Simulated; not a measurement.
Computed with an electronic-structure code, DFT PBE, scalar-relativistic, plane waves, PAW. All cells share a 420 eV cutoff and Γ-centred k meshes spaced about 0.3 Å⁻¹ or finer (0.25 for metals, 2π included). No spin polarisation.

Relaxed structures of Si2Mo5, with energies over the first row. Coordination counts Mo atoms around Si (those within 1.25 times the shortest such distance or 1.15 times the sum of covalent radii, 1.27 where that leaves under three; a plus sign parts nearer from farther groups; a slash parts the counts of unlike sites).

```json
{"#": "1", "form": "Cmmm", "sites": "Si 4e; Mo 4k, 2b, 4j", "V (Å³/atom)": "14.9", "coordination": "Si 2+8", "ΔE (meV/atom)": "0"}
{"#": "2", "form": "P4/mmm", "sites": "Si 1d, 1a; Mo 4i, 1c", "V (Å³/atom)": "15.8", "coordination": "Si 8+2/8+4", "ΔE (meV/atom)": "234"}
```

A further structure, relaxed alike:

```cif
data_structure
_symmetry_space_group_name_H-M 'I4/mcm'
_symmetry_Int_Tables_number 140
_cell_length_a 9.4547
_cell_length_b 9.4547
_cell_length_c 4.8507
_cell_angle_alpha 90.000
_cell_angle_beta 90.000
_cell_angle_gamma 90.000
_cell_volume 433.61
loop_
_atom_site_label
_atom_site_type_symbol
_atom_site_symmetry_multiplicity
_atom_site_Wyckoff_symbol
_atom_site_fract_x
_atom_site_fract_y
_atom_site_fract_z
_atom_site_occupancy
Si1 Si 8 h 0.16819 0.66819 0.00000 1
Mo1 Mo 4 b 0.00000 0.50000 0.75000 1
Mo2 Mo 16 k 0.92638 0.21557 0.50000 1
```

Question: Where does it fall in the ranking, and at what energy?

Answer: It falls between rows 1 and 2, 63 meV/atom above row 1, with space group I4/mcm (No. 140) and 15.5 Å³/atom. Counting Mo atoms around Si, this cell has Si 6+4 and row 1 has Si 2+8. Row 1 holds Si–Si chains (shortest 2.50 Å); in this cell the shortest Si–Si distance is 3.27 Å. Si is surrounded by 6 Mo at 2.48–2.56 Å, 4 Mo at 2.81 Å and 2 Si at 3.27 Å; Mo on a site of symmetry -42m has 2 Mo at 2.43 Å, 4 Si at 2.56 Å and 8 Mo at 3.03 Å; Mo on a site of symmetry m has 2 Si at 2.48–2.54 Å, 3 Mo at 2.80–2.82 Å, 2 Si at 2.81 Å and 6 Mo at 3.03–3.08 Å.

Trial moments fell under 0.15 μB along the way in Cmmm, I4/mcm and P4/mmm; another start might hold them. With atoms moved at random, row 1 came back. Row 2 and the further cell had no clear such test and can be saddle points.

Wall times, where recorded: PBE single point (3 runs, 7 to 14 atoms), 21 to 70 s each on one thread; PBE cell relaxation (3 runs, 7 to 14 atoms), 92 s to 9.1 min each on one thread; PBE phonon run, 27 min on 3 threads. They ran on Arm Neoverse V2. Launch command of the longest: `dft run input.yaml --threads 3 --pin off --max-ram 7680MiB --backend cpu --events-out ev --progress --plain --runs-dir out`. This isn't a like-for-like benchmark. The hosts were shared, and the program was a development build.
